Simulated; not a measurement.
System: BaO (rock salt type), 2 atoms in the cell.

```yaml
crystal:
  lattice:
    - [0.00000, 2.79500, 2.79500]
    - [2.79500, 0.00000, 2.79500]
    - [2.79500, 2.79500, 0.00000]
  atoms:
    - { symbol: Ba, position: [0.00000, 0.00000, 0.00000] }
    - { symbol: O, position: [0.50000, 0.50000, 0.50000] }
```
Lattice in Å, positions in fractions of it.

Code and potentials: all-electron LAPW, inner shells by Dirac's equation. Settings: k-mesh 6×6×6 Γ-centred; Fermi–Dirac smearing of 0.02 eV; no spin polarisation; no spin–orbit coupling.

One run gave:

```yaml
Pressure: -0.58 GPa
Gap_on_the_mesh: 2.13 eV
```

(1) Which level of theory was it?
A. PBE
B. r²SCAN

## Answers

(1) A. All runs:

| level | pressure (GPa) | gap (eV) |
| --- | --- | --- |
| PBE | -0.58 | 2.13 |
| r²SCAN | -1.76 | 2.45 |

A gap read on the mesh is an upper bound of this method's gap, since the mesh can miss a band edge. Spin–orbit coupling is left out; with heavy elements it can shift the gap and split levels by tenths of an eV. Semilocal functionals give gaps that mostly lie well below measured ones.
